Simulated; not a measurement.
The calculation used an electronic-structure code, DFT PBE, scalar-relativistic, plane waves, PAW. All cells share a 420 eV cutoff and Γ-centred k meshes spaced at most about 0.3 Å⁻¹ (about 0.25 or finer for metals, 2π included). No spin polarisation.

Each guess is relaxed in cell and atoms at zero pressure, on a coarse mesh first where it starts far from rest and then on a converged one. The steps can't lower the symmetry of the start, but it can rise. Energies are static (0 K, no zero-point motion).

Two unrelaxed guesses for LiBe4N3:

A.

```
CELL_PARAMETERS angstrom
3.59027 0.00000 0.00000
0.00000 3.59027 0.00000
0.00000 0.00000 6.70718
ATOMIC_POSITIONS crystal
Li 0.00000 0.00000 0.00000
Be 0.00000 0.50000 0.31760
Be 0.50000 0.00000 0.31760
Be 0.00000 0.50000 0.68240
Be 0.50000 0.00000 0.68240
N 0.00000 0.00000 0.50000
N 0.50000 0.50000 0.14270
N 0.50000 0.50000 0.85730
```

B.

```
CELL_PARAMETERS angstrom
0.00000 3.28721 3.28721
3.28721 0.00000 3.28721
3.28721 3.28721 0.00000
ATOMIC_POSITIONS crystal
Li 0.25000 0.25000 0.25000
Be 0.64089 0.64089 0.64089
Be 0.64089 0.64089 0.07733
Be 0.64089 0.07733 0.64089
Be 0.07733 0.64089 0.64089
N 0.50000 0.50000 0.50000
N 0.75000 0.75000 0.75000
N 0.00000 0.00000 0.00000
```

Task: Do they relax into the same structure? If not, which is lower?

Result: No. A ends lower, by 0.87 eV/atom. A: P4/mmm at 10.8 Å³/atom → P4/mmm at 7.9 Å³/atom; B: F-43m at 8.9 Å³/atom → F-43m at 11.4 Å³/atom. Counting N atoms around Be and Li (those within 1.25 times the shortest such distance or 1.15 times the sum of covalent radii; a plus sign parts nearer from farther groups; the shortest distance is added where it is long for a bond), the end of A has Li 8 from 2.7 Å, Be 2+2 and the end of B has Li 8+6 from 3.1 Å, Be 2. End of A. Conventional cell: a = 2.992 Å, c = 7.030 Å. Li is surrounded by 8 N at 2.69 Å, 8 Be at 2.81 Å and 4 Li at 2.99 Å; Be has 2 N at 1.66 Å, 2 N at 1.88 Å, 4 Be at 2.12 Å, 1 Be at 2.27 Å and 2 Li at 2.81 Å; around N on a site of symmetry 4/mmm lie 8 Be at 1.88 Å; 1 more site not described. End of B. Conventional cell: a = 7.138 Å. Around Li lie 12 Be at 2.96 Å and 8 N at 3.09 Å; Be is surrounded by 2 N at 1.53–1.56 Å, 6 Be at 2.50–2.55 Å, 3 N at 2.96 Å and 3 Li at 2.96 Å; N on its first site has 4 Be at 1.56 Å, 4 Li at 3.09 Å and 4 N at 3.09 Å; 2 more sites not described.

Ends held by symmetry can be saddle points.
